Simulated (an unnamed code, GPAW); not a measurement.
# SrIBr with PBE in single-zeta orbitals from a Python script

These are simulated results from GPAW 26.7.0, not measurements. The cell was built from a prototype and was relaxed with r2SCAN in plane waves (unnamed code). It may be hypothetical. It is a single sheet, repeated along a and b, with vacuum along c. All runs are without spin polarisation.

The sheet's in-plane cell has a = 4.681 Å, b = 4.681 Å (γ = 120.0°), and its outermost atoms lie 3.36 Å apart along the normal. Sr has 3 Br at 3.09 Å and 3 I at 3.28 Å; Br has 3 Sr at 3.09 Å; I has 3 Sr at 3.28 Å.

The basis is minimal: single zeta, one radial function for each shell that the log's basis lists. It describes the filled bands fairly and the empty ones poorly.

The script, run.py:

```python
import json
from ase import Atoms
from gpaw import GPAW, PW, FermiDirac

atoms = Atoms(['Sr', 'Br', 'I'],
              cell=[[4.681237, -0.0, 0.0], [-2.340618, 4.05407, 0.0], [0.0, 0.0, 31.400318]],
              scaled_positions=[[-0.0, -0.0, 0.290577], [0.333333, 0.666667, 0.338087], [0.666667, 0.333333, 0.2312]],
              pbc=True)
calc = GPAW(mode='lcao', basis='sz(dzp)', h=0.2, xc='PBE', kpts={'size': (6, 6, 1), 'gamma': True},
            occupations=FermiDirac(0.02), maxiter=100, legacy_gpaw=True, txt='gpaw.txt')
atoms.calc = calc
res = {'energy': atoms.get_potential_energy(force_consistent=True)}
res['electrons'] = calc.get_number_of_electrons()
res['k'] = calc.get_ibz_k_points().tolist()
res['levels'] = [calc.get_eigenvalues(kpt=i).tolist() for i in range(len(res['k']))]
points = [[0.0, 0.0, 0.0], [0.5, 0.0, 0.0], [0.333333, 0.333333, 0.0]]
bands = calc.fixed_density(kpts=points, symmetry='off', txt='bands.txt')
res['points'] = [bands.get_eigenvalues(kpt=i).tolist() for i in range(len(points))]
json.dump(res, open('results.json', 'w'))
print('free energy (eV):', round(res['energy'], 5))
```

Command: `python run.py`.

The log gpaw.txt, trimmed of paths, versions and times, then the last line on the terminal. An iter line gives the energy in eV and the logarithms of the changes of orbitals (plane waves alone) and density (c: converged):

```
___ ___ ___ _ _ _
 |   |   |_  | | | |

 | | | | | . | | | |

 |__ |  _|___|_____|  26.7.0
 |___|_|

Input parameters:
  basis: sz(dzp)
  h: 0.2
  kpts: {gamma: True,
         size: (6, 6, 1)}
  maxiter: 100
  mode: lcao
  occupations: {fixmagmom: False,
                name: fermi-dirac,
                width: 0.02}
  xc: PBE

System changes: positions, numbers, cell, pbc, initial_charges, initial_magmoms

Initialize ...

species:
  Sr:
    name:    Strontium
    Z:       38.0
    valence: 10
    core:    28
    charge:  0.0  # [|e|]
    compensation charges:
      type: gauss
      rc: 0.40  # [Å]
      lmax: 2
    cutoffs:
      filter: 2.39  # [Å]
      core: 1.85  # [Å]
    projectors
    | kind |    occ | energy [eV] | rcut [Å] |

    |------|--------|-------------|----------|

    |   4s |  2.000 |     -40.883 |    1.291 |

    |   5s |  2.000 |      -3.525 |    1.291 |

    |   4p |  6.000 |     -22.826 |    1.291 |

    |    p |        |       4.386 |    1.291 |

    |    d |        |       0.000 |    1.254 |

    LCAO basis set for Sr:
      Name: sz(dzp)
      Number of radial functions: 5
      Number of spherical harmonics: 13
        l=0, rc=4.2969 Bohr: 4s-sz confined orbital
        l=0, rc=11.4688 Bohr: 5s-sz confined orbital
        l=1, rc=5.0781 Bohr: 4p-sz confined orbital
        l=1, rc=14.8281 Bohr: 5p-sz confined orbital
        l=2, rc=11.1875 Bohr: 4d-sz confined orbital
      Number of RI-basis functions 0

  Br:
    name:    Bromine
    Z:       35.0
    valence: 7
    core:    28
    charge:  0.0  # [|e|]
    compensation charges:
      type: gauss
      rc: 0.35  # [Å]
      lmax: 2
    cutoffs:
      filter: 1.98  # [Å]
      core: 2.38  # [Å]
    projectors
    | kind |    occ | energy [eV] | rcut [Å] |

    |------|--------|-------------|----------|

    |   4s |  2.000 |     -20.121 |    1.111 |

    |   4p |  5.000 |      -7.861 |    1.111 |

    |    s |        |       7.091 |    1.111 |

    |    p |        |      19.351 |    1.111 |

    |    d |        |       0.000 |    1.111 |

    LCAO basis set for Br:
      Name: sz(dzp)
      Number of radial functions: 2
      Number of spherical harmonics: 4
        l=0, rc=5.3594 Bohr: 4s-sz confined orbital
        l=1, rc=6.8125 Bohr: 4p-sz confined orbital
      Number of RI-basis functions 0

  I:
    name:    Iodine
    Z:       53.0
    valence: 7
    core:    46
    charge:  0.0  # [|e|]
    compensation charges:
      type: gauss
      rc: 0.37  # [Å]
      lmax: 2
    cutoffs:
      filter: 2.06  # [Å]
      core: 2.90  # [Å]
    projectors
    | kind |    occ | energy [eV] | rcut [Å] |

    |------|--------|-------------|----------|

    |   5s |  2.000 |     -17.382 |    1.164 |

    |   5p |  5.000 |      -7.088 |    1.164 |

    |    s |        |       9.829 |    1.164 |

    |    p |        |      20.123 |    1.164 |

    |    d |        |       0.000 |    1.164 |

    LCAO basis set for I:
      Name: sz(dzp)
      Number of radial functions: 2
      Number of spherical harmonics: 4
        l=0, rc=5.8750 Bohr: 5s-sz confined orbital
        l=1, rc=7.5156 Bohr: 5p-sz confined orbital
      Number of RI-basis functions 0

Reference energy: -350939.813403  # eV

Spin-paired calculation

Convergence criteria:
 Maximum [total energy] change in last 3 cyles: 0.0005 eV / valence electron
 Maximum integral of absolute [dens]ity change: 0.0001 electrons / valence electron
 Maximum integral of absolute [eigenst]ate change: 4e-08 eV^2 / valence electron
 Maximum number of scf [iter]ations: 100
 (Square brackets indicate name in SCF output, whereas a 'c' in
 the SCF output indicates the quantity has converged.)

Symmetries present (total): 1

  ( 1  0  0)
  ( 0  1  0)
  ( 0  0  1)

36 k-points: 6 x 6 x 1 Monkhorst-Pack grid + [1/12,1/12,0.000000]
20 k-points in the irreducible part of the Brillouin zone
       k-points in crystal coordinates                weights
   0:     0.00000000    0.00000000    0.00000000          1/36
   1:     0.00000000    0.16666667    0.00000000          2/36
   2:     0.00000000    0.33333333    0.00000000          2/36
   3:     0.00000000    0.50000000    0.00000000          1/36
   4:     0.16666667   -0.33333333    0.00000000          2/36
   5:     0.16666667   -0.16666667    0.00000000          2/36
   6:     0.16666667    0.00000000    0.00000000          2/36
   7:     0.16666667    0.16666667    0.00000000          2/36
   8:     0.16666667    0.33333333    0.00000000          2/36
   9:     0.16666667    0.50000000    0.00000000          2/36
          ...
  19:     0.50000000    0.50000000    0.00000000          1/36

Wave functions: LCAO
  Diagonalizer: Serial LAPACK
  Atomic Correction: dense with blas
  Data-type: complex

Occupation numbers: Fermi-Dirac:
  width: 0.0200  # eV

Eigensolver
   LCAO using direct dense diagonalizer

Densities:
  Coarse grid: 20*20*156 grid
  Fine grid: 40*40*312 grid
  Total Charge: 0.000000

Density mixing:
  Method: separate
  Backend: msr1
  Linear mixing parameter: 0.05
  old densities: 10
  Width of damping distribution: 1.1
  Damping of long wavelength oscillations: 20

Hamiltonian:
  XC and Coulomb potentials evaluated on a 40*40*312 grid
  Using the PBE Exchange-Correlation functional
  Interpolation: tri-quintic (5. degree polynomial)
  Poisson solver: FastPoissonSolver using
    Stencil: 8*3+1=25 point O(h^6) finite-difference Laplacian
    FFT axes: [np.int64(0), np.int64(1), np.int64(2)]
    FST axes: []

XC parameters: PBE with 2 nearest neighbor stencil

Total number of cores used: 1

Number of atoms: 3
Number of atomic orbitals: 21
Number of bands in calculation: 13
Number of valence electrons: 24
Bands to converge: occupied
Positions:
   0 Sr     0.000000    0.000000    9.124210    ( 0.0000,  0.0000,  0.0000)
   1 Br    -0.000002    2.702715   10.616039    ( 0.0000,  0.0000,  0.0000)
   2 I      2.340621    1.351355    7.259754    ( 0.0000,  0.0000,  0.0000)

Unit cell:
           periodic     x           y           z      points  spacing
  1. axis:    yes    4.681237   -0.000000    0.000000    20     0.2027
  2. axis:    yes   -2.340618    4.054070    0.000000    20     0.2027
  3. axis:    yes    0.000000    0.000000   31.400318   156     0.2013

  Lengths:   4.681237   4.681237  31.400318
  Angles:   90.000000  90.000000 119.999996

Effective grid spacing dv^(1/3) = 0.2122

iter:   1    -9.623141        c
iter:   2    -9.614967        c -1.38
iter:   3    -9.593451        c -1.40
iter:   4    -9.593770        c -2.25
iter:   5    -9.593728c       c -2.91
iter:   6    -9.593710c       c -3.20
iter:   7    -9.593709c       c -4.23c

Converged after 7 iterations.

Energy contributions relative to reference atoms: (reference = -350939.813403)

Kinetic:        +23.998627
Potential:      -21.799679
External:        +0.000000
XC:             -11.750379
Entropy (-ST):   -0.000000
Local:           -0.042279
SIC:             +0.000000
--------------------------
Free energy:     -9.593709
Extrapolated:    -9.593709

Showing only first 2 kpts
 Kpt  Band  Eigenvalues  Occupancy
  0    10     -5.43065    2.00000
  0    11     -5.43010    2.00000
  0    12     -0.80429    0.00000

  1    10     -5.56258    2.00000
  1    11     -5.53426    2.00000
  1    12     -0.42023    0.00000

Fermi level: -2.74907

Gap: 4.626 eV
Transition (v -> c):
  (s=0, k=0, n=11, [0.00, 0.00, 0.00]) -> (s=0, k=0, n=12, [0.00, 0.00, 0.00])
No difference between direct/indirect transitions

free energy (eV): -9.59371
```

The gap in the log is over the mesh alone; results.json adds the listed points. PBE in single-zeta orbitals gives a gap of 4.63 eV. On the same cell, plane-wave PBE (unnamed code, 6×6×1 k points and the special points) gives a gap of 4.49 eV and r2SCAN a gap of 5.04 eV; on shared hosts these took about 14 and 42 core-seconds on the 3-atom cell. Spin-orbit coupling, left out in all these runs, can cut or reorder the gap by tenths of an eV, up to about 1 eV with Pb or Bi.

No spin-orbit coupling is included; it can move band edges with weight on the heavy atoms by tenths of an eV.
